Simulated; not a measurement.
These are results of DFT PBE, scalar-relativistic, plane waves, PAW, not measurements. All cells share a 420 eV cutoff and Γ-centred k meshes spaced at most about 0.3 Å⁻¹ (about 0.25 or finer for metals, 2π included). Collinear spin in cells that started with moments and kept them past the coarse steps, no spin elsewhere.

Each of these unrelaxed guesses is relaxed in cell and atoms within its symmetry. A guess keeps its type if space group and coordination stay and the shape of the cell changes little (axis ratios within about 15 %, angles within 6°); the volume may change.

1. Cs3Pt

Space group Im-3m (No. 229). a = 7.060 Å, b = 7.060 Å, c = 7.060 Å, α = 90.00°, β = 90.00°, γ = 90.00°
| atom | site | symmetry | x | y | z |
| --- | --- | --- | --- | --- | --- |
| Cs | 6b | 4/mm.m | 0.5000 | 0.0000 | 0.0000 |
| Pt | 2a | m-3m | 0.0000 | 0.0000 | 0.0000 |

2. ZrH5

Space group F-43m (No. 216). a = 6.120 Å, b = 6.120 Å, c = 6.120 Å, α = 90.00°, β = 90.00°, γ = 90.00°
```csv
atom,site,symmetry,x,y,z
Zr,4b,-43m,0.5000,0.0000,0.0000
H,4c,-43m,0.2500,0.2500,0.2500
H,16e,.3m,0.3571,0.1429,0.3571
```

3. PC

Space group C2 (No. 5). a = 4.694 Å, b = 2.558 Å, c = 4.387 Å, α = 90.00°, β = 107.44°, γ = 90.00°
```
atom  site  symmetry       x       y       z
   P    4c         1  0.8736  0.8738  0.1262
   C    4c         1  0.8817  0.3769  0.6179
```

4. Mg3MoAs3 (collinear spin from parallel moments)

Space group Pm-3m (No. 221). a = 5.255 Å, b = 5.255 Å, c = 5.255 Å, α = 90.00°, β = 90.00°, γ = 90.00°
```json
{"atom": "Mg", "site": "3c", "symmetry": "4/mm.m", "x": "0.5000", "y": "0.5000", "z": "0.0000"}
{"atom": "Mo", "site": "1a", "symmetry": "m-3m", "x": "0.0000", "y": "0.0000", "z": "0.0000"}
{"atom": "As", "site": "3d", "symmetry": "4/mm.m", "x": "0.0000", "y": "0.5000", "z": "0.0000"}
```

5. Be5H3

Space group P4/mmm (No. 123). a = 2.427 Å, b = 2.427 Å, c = 9.611 Å, α = 90.00°, β = 90.00°, γ = 90.00°
```csv
atom,site,symmetry,x,y,z
Be,2g,4mm,0.0000,0.0000,0.8732
Be,2g,4mm,0.0000,0.0000,0.3748
Be,1c,4/mmm,0.5000,0.5000,0.0000
H,2h,4mm,0.5000,0.5000,0.2499
H,1d,4/mmm,0.5000,0.5000,0.5000
```

6. MgTlF

Space group P4/nmm:1 (No. 129). a = 4.131 Å, b = 4.131 Å, c = 5.842 Å, α = 90.00°, β = 90.00°, γ = 90.00°
```csv
atom,site,symmetry,x,y,z
Mg,2b,-4m2,0.5000,0.5000,0.5000
Tl,2a,-4m2,0.0000,0.0000,0.0000
F,2c,4mm,0.5000,0.0000,0.7500
```

Task: Which guesses survive the relaxation?

Result: Guesses 1, 2 and 4 keep their type.

```tsv
guess	kept	start group	end group	V start (Å³/atom)	V end	b/a and c/a, end over start	nearest neighbours start	nearest neighbours end
1	yes	Im-3m	Im-3m	44.0	52.6	1.00, 1.00	Cs 6, Pt 6	Cs 6, Pt 6
2	yes	F-43m	F-43m	9.6	6.1	1.00, 1.00	H 1/4, Zr 16	H 1/4, Zr 16
3	no	C2	P-3m1	6.3	9.7	-	C 6, P 6	C 1, P 3
4	yes	Pm-3m	Pm-3m	20.7	22.0	1.00, 1.00	As 6, Mg 4, Mo 6	As 6, Mg 4, Mo 6
5	no	P4/mmm	P4/mmm	7.1	7.6	1.00, 1.39	Be 9/10, H 8/10	Be 8/12, H 5/10
6	no	P4/nmm	P4/mmm	16.6	19.9	-	F 8, Mg 4, Tl 4	F 4, Mg 4, Tl 6
```

Neighbours count within 15 % of an atom's shortest distance; end groups are read at 0.02 Å (0.05 Å in metals).

Weakly bound directions are ill-defined at this level, which has no dispersion term (Be5H3 P4/mmm). Spin–orbit coupling, which can matter for Pt and Tl, is left out. A magnetic state wasn't ruled out in cells without spin, among them Be5H3 P4/mmm. Another magnetic order may lie lower. Cells relaxed within their symmetry can be saddle points.

In counts of neighbours, a slash parts the counts of unlike sites.

Time and hardware: 6 of the runs behind this (PBE cell relaxation; inputs of 3 to 8 atoms) took 9.8 to 74 s of wall time each (median 33 s), on one thread of Arm Neoverse V2 or Intel Xeon 6975P-C (Granite Rapids). Launch command of the longest: `dft run input.yaml --threads 1 --pin off --max-ram 2048MiB --backend cpu --events-out ev --progress --plain --runs-dir out`. The hosts were shared with other jobs. The program was a development build.
